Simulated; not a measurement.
# GdSe (F-43m): single point with PBE

Aim: the single point of GdSe with PBE.

All numbers are computed with an electronic-structure code; they aren't measurements. Logs are shortened: lines on timing, memory, paths and dates and some standing lists are left out, and cuts for length are marked.

### Step 1. The crystal as given

It takes space group F-43m (No. 216, cubic). Conventional cell: a = 6.376 Å, b = 6.376 Å, c = 6.376 Å, α = 90.00°, β = 90.00°, γ = 90.00°. Gd (site symmetry -43m) is surrounded by 4 Se at 2.76 Å. Se (site symmetry -43m) is surrounded by 4 Gd at 2.76 Å.

The cell comes from a database or a generator and needn't be the stable form of this composition.

### Step 2. Single point, PBE, collinear spin, ferromagnetic start

input.yaml

```yaml
crystal:
  lattice:
    - [0.0, 3.18822699, 3.18822699]
    - [3.18822699, 0.0, 3.18822699]
    - [3.18822699, 3.18822699, 0.0]
  atoms:
    - { symbol: Gd, position: [0.0, 0.0, 0.0], spin: 8.5 }
    - { symbol: Se, position: [0.25, 0.25, 0.25] }
hamiltonian:
  xc: pbe
  pseudopotentials: { kind: paw }
magnetization:
  spin_polarized: true
kpoints:
  mp_grid: { grid: [7, 7, 7] }
scf:
  occupations: { method: fermi_dirac, width: 0.05 }
output:
  forces: true
  stress: true
  eigenvalues: true
  write_density: true
  write_potential: true
  elf: true
  volumetric_format: npy
```

Potentials or basis: built-in PAW.

Run with:

```bash
$ dft run input.yaml --threads 2 --pin off --max-ram 5120MiB --backend cpu --events-out ev --progress --plain --runs-dir out
```

Output:

```text
Warning: where an SCF of this run starts from atoms to list the orders of its open shells, Gd (site 0, from 0) starts with 6.64 μB on its 4f shell and 0.64 μB on its 5d shell, in the place of the 8.50 μB that the deck gives it: its open shells can hold no more by Hund's first rule. To start from spheres of the given moment, type scf.initial_density.shell_occupations: []
Warning: RAYON_NUM_THREADS=2 ignored (pool sized by the plan → 2); use --threads N
Engine: dft, aarch64-unknown-linux-gnu
Pseudopotentials: kind: paw
Pseudopotential: Gd, paw, valence charge 18, recommended cutoff 420 eV (normal), Gd.paw
Pseudopotential: Se, paw, valence charge 16, recommended cutoff 420 eV (normal), Se.paw
Functional definition: PBE
  parameter kappa = 0.804
  parameter beta = 0.06672455060314922
  exchange = pbe_x(kappa = kappa, mu = beta*pi^2/3)
  correlation = pbe_c(beta = beta)
Crystal: 2 atoms, lattice volume = 64.815 Å³
Basis set: ecut = 420 eV, 1243 PW (Γ), exchange–correlation on 64×64×64 points (8 copies of the dense FFT grid, shifted against one another)
Bands: 26, of which v1, the nominal top of the filled ones, is band 17 counted from 1 (16 counted from 0)
Symmetry: 24 space group operations
Space group: F-43m (ITA 216), of the structure as read, at distance tolerance 4.0e-5 Å
Magnetic group: BNS 216.74 (UNI 1576), of the structure as read, at distance tolerance 4.0e-5 Å
k-points: 20 of 343 (time reversal used)
Non-local potential: Gd, projectors of the file, l = 0: 3, l = 1: 2, l = 2: 2, l = 3: 3
Non-local potential: Se, projectors of the file, l = 0: 2, l = 1: 2, l = 2: 3, l = 3: 1
PAW form: soft (Blöchl's): semilocal exchange-correlation on the pseudo side does not see the compensation charge
PAW one-centre angular grid: Gd, 590 points (default); XC on 64 Gauss nodes
PAW one-centre angular grid: Se, 590 points (default); XC on 64 Gauss nodes
Initial density: superposition of atomic densities (chi_scale 0.1, normalization cell, long waves kept (reshape's long-wave potential 0.00 eV rms))
Starting moments: Σ|m| = 8.5 μB on 1 of 2 sites
Initial wavefunctions: pseudopotential atomic-orbital guess
Functional: x = pbe(κ = 0.804, μ = 0.2195149727645171), c = pbe(β = 0.06672455060314922)
SCF iter   1: F=—  HF=-14805.707985 eV  |F-HF|=—  |Δ(HF+E_count)|=         —  Δρ=3.98e-2 (↑3.98e-2 ↓3.50e-2)  dr2=6.04e0  dr2_m=2.11e-2  M=6.978 μB ∫|m|=7.118 μB  β_m=0.30  ethr=3.10e-3  ⟨swp⟩=5.8  Hψ=4062  notcnv=0
Mixer restart at iter 1: flushing history
preconditioner: auto → Kerker (q_TF=auto, 2.450 Å⁻¹)  [metal: Δε(μ)=0.039 eV  Ē_g=6.799 eV  σ=0.050 eV  W_gap=0.19  n_scr=14 (ndim 8)  ℏωp=18.4 eV  f_vac=0.009  D(μ)=9.42/eV (n_scr^D=168)]
spin=Collinear: Kerker preconditioning applied to the charge; magnetization (m = ρ↑ − ρ↓) channel mixes plain (no charge-response kernel on spin).
SCF iter   2: F=—  HF=-14804.770294 eV  |F-HF|=—  |Δ(HF+E_count)|=   9.38e-1  Δρ=2.30e-2 (↑2.30e-2 ↓2.19e-2)  dr2=2.27e0  dr2_m=9.19e-3  M=6.992 μB ∫|m|=7.114 μB  β_m=0.43  ethr=3.10e-3  ⟨swp⟩=3.0  Hψ=2297  notcnv=0  defer=24
[... 12 lines left out ...]
iter 15 met the thresholds in force, and the SCF goes on: an eigenvalue changes by 1.47 meV, over its tolerance of 0.50 meV (output.eigenvalues, Limitations)
SCF iter  15: F=-14804.079336 eV  HF=-14804.079336 eV  |F-HF|=7.63e-9  |Δ(HF+E_count)|=   2.89e-6  Δρ=1.08e-5 (↑5.36e-6 ↓1.08e-5)  dr2=7.44e-8  dr2_m=2.45e-8  M=6.963 μB ∫|m|=7.056 μB  β_m=0.99  ethr=1.68e-10  ⟨swp⟩=10.5  Hψ=8137  notcnv=0
SCF iter  16: F=-14804.079337 eV  HF=-14804.079337 eV  |F-HF|=2.28e-9  |Δ(HF+E_count)|=   2.01e-7  Δρ=1.57e-6 (↑1.56e-6 ↓1.57e-6)  dr2=8.01e-9  dr2_m=2.62e-10  M=6.962 μB ∫|m|=7.054 μB  β_m=0.99  ethr=1.68e-10  ⟨swp⟩=3.3  Hψ=1962  notcnv=0
SCF iter  17: F=-14804.079337 eV  HF=-14804.079337 eV  |F-HF|=7.04e-9  |Δ(HF+E_count)|=   5.61e-9  Δρ=3.22e-6 (↑4.58e-7 ↓3.22e-6)  dr2=7.71e-9  dr2_m=1.53e-9  M=6.962 μB ∫|m|=7.054 μB  ethr=2.36e-11  ⟨swp⟩=6.4  Hψ=6282  notcnv=0
SCF 1 converged in 17 iterations: F = -14804.079337 eV  dr2 = 7.71e-9
SCF converged after 17 iterations
an eigenvalue changed by more than its tolerance at an iteration that met the thresholds in force, so the SCF went on 1 time: the last check found none over its tolerance
Magnetization: 6.9618 μB (20.4809 up, 13.5191 down)
Absolute magnetization: 7.0506 μB (∫|ρ↑−ρ↓|, with the PAW one-centre terms)
Spin contamination: 0.0452 ħ² per cell (⟨S²⟩ above its minimum at these occupations)
Per-site moments (μB) at R_I (Å): [(6.788448349872595, 1.138947796128118), (-0.03787016342569689, 1.138947796128118)]
Free energy (F): -14804.079337 eV
Harris-Foulkes:  -14804.079337 eV  (|F-HF|=7.04e-9)
Internal energy: -14804.044739 eV  (E = F + TS)
E sigma→0 (E₀):  -14804.062038 eV
Entropy (-TS):   -0.034598 eV (-17.299 meV/atom)
Fermi energy:    9.922537 eV
--- Per-component energies (eV) ---
  E_band       = -454.705545
  E_kinetic    = 520.509586
  E_local      = -5163.551324  (includes V_loc(G=0)·N_el)
  E_nonlocal   = -299.093600
  E_hartree    = 2363.384002
  E_xc         = -336.907158
  E_vxc        = -350.448825  (∫ρ·V_xc dr)
  E_paw        = -8364.229477  (= ΣΔE_a)
  E_vpaw       = 111.105230  (= ΣTr[D̂ρ^β])
  E_aug_tail   = -0.000599  (compensation charges beyond the density's cutoff)
  E_ewald      = -3524.156168
  E_smearing   = -0.034598  (= −TS)
  E_closure    = -0.000000  (closes the sum)
  Σ components = -14804.079337   (vs F -14804.079337, Δ=0.00e0)
--- Forces (eV/Å), atoms counted from 1 ---
  atom   1  Gd     0.00000000    -0.00000000    -0.00000000
  atom   2  Se    -0.00000000     0.00000000     0.00000000
  max |Σ_I F_I| component: 3.10e-16 eV/Å
--- Stress (GPa, compression-positive) ---
        3.581583       0.000000      -0.000000
       -0.000000       3.581583       0.000000
       -0.000000       0.000000       3.581583
  P = ⅓ Tr σ = 3.5816 GPa (35.816 kbar)
--- Band table (eV; the first three rows and the last of 40) ---
  k-point 0 ↑: bands = ["-38.5896", "-38.5896", "-38.5896", "-38.5827", "-38.5827", "-35.6708", "-13.2043", "-13.2043", "-13.2043", "-4.3537", "4.9617", "4.9617", "4.9617", "5.2435", "5.2435", "5.2435", "5.3972", "5.7793", "5.7793", "5.7793", "9.4794", "11.0536", "11.0536", "14.3321", "14.3321", "14.3321"]
  k-point 1 ↑: bands = ["-38.5897", "-38.5896", "-38.5896", "-38.5827", "-38.5827", "-35.6699", "-13.2340", "-13.2078", "-13.2078", "-4.2700", "4.9165", "4.9779", "4.9779", "5.2345", "5.2345", "5.2437", "5.3971", "5.6021", "5.8371", "5.8371", "10.1256", "10.9284", "10.9284", "13.9152", "14.5273", "14.5273"]
  k-point 2 ↑: bands = ["-38.5901", "-38.5896", "-38.5896", "-38.5827", "-38.5827", "-35.6677", "-13.2993", "-13.2155", "-13.2155", "-4.0850", "4.8364", "5.0123", "5.0123", "5.2219", "5.2219", "5.2442", "5.3100", "5.5033", "5.9466", "5.9466", "10.9149", "10.9149", "11.2025", "12.9226", "14.0817", "14.0817"]
  k-point 19 ↓: bands = ["-38.5984", "-38.5979", "-38.5979", "-38.5909", "-38.5909", "-32.6426", "-11.2304", "-11.0880", "-11.0525", "-3.6758", "5.3117", "5.6701", "6.3529", "9.7842", "10.1500", "10.1831", "10.2450", "10.2559", "10.2846", "10.4108", "10.4629", "11.4635", "12.5609", "13.7387", "14.5649", "16.1126"]
```

Wall time 7.9 s (2 threads of Arm Neoverse V2, shared host); peak memory 0.41 GiB.

What came out:

| Item | Value |
| --- | --- |
| Free energy | -14804.0793 eV |
| Pressure | 3.6 GPa |
| Band gap on the k mesh | none (metal or under the smearing width) |
| Net moment | 6.96 μB per cell |
| Absolute moment | 7.05 μB per cell |
| Site moments | Gd +6.79; Se -0.04 μB |

Caveat: spin-orbit coupling is left out, which moves the levels of the heavy elements; a cell with one magnetic atom can't hold antiferromagnetic order, which such compounds often take; without U or exact exchange the f levels are misplaced, which can close gaps and shift moments and volumes.
